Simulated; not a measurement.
# Formation energy of zincblende-structured ThP

Level of theory: DFT, r²SCAN, scalar-relativistic, no spin polarisation; plane waves to 500 eV with PAW datasets, Γ-centred 10×10×10 mesh, 0.05 eV Gaussian smearing; PAW files: the program's generated set soft_2.

The start was a prototype's sites filled with these elements. The Crystallography Open Database lists the compound in space group Fm-3m (rock salt), so this is a trial structure.

It takes space group F-43m (No. 216, cubic). The conventional cell has a = 6.444 Å, b = 6.444 Å, c = 6.444 Å, α = 90.00°, β = 90.00°, γ = 90.00°. Around Th (site symmetry -43m) lie 4 P at 2.79 Å. Around P (site symmetry -43m) lie 4 Th at 2.79 Å. (Shells end 15 % past the nearest neighbour.)

The elements were computed in their standard states with the same datasets, cutoff and functional (metals past bismuth relaxed, though not below 94.5 % of their measured volumes, the rest of the way estimated from pressure and bulk modulus). Absolute energies hang on the potentials; compare differences alone.

Energy of the relaxed cell (2 atoms, smearing extrapolated to zero): -14005.561 eV. Elements, in eV/atom: Th -13244.567, P -759.165.

Question: What is the formation energy?

Answer: [-14005.561 − (1 × -13244.567 + 1 × -759.165)] / 2 = -0.91 eV/atom, or -88 kJ per mole of atoms.

The value is for 0 K, without zero-point energy. A negative value shows stability against the elements alone, not against other compounds or structures.

The calculation's cell holds 17 valence electrons, an odd number. Without magnetic order each band takes two, so one stays part-filled and the crystal must be a metal. (Only strong correlation, outside this picture, could make a Mott insulator of it.) A formal count (Th⁴⁺, P³⁻) leaves 1 electron a formula unit beyond the anions' closed shells. It goes into the bands above the anion p states, which fits the metal found.

These numbers lack spin–orbit coupling. Spin polarisation wasn't tried.

Cost: 6 of the runs behind this (r2SCAN single point; inputs of 2 atoms) took 13 to 68 s of wall time each (median 14 s), on 2 threads (processor not recorded). The program was a development build.
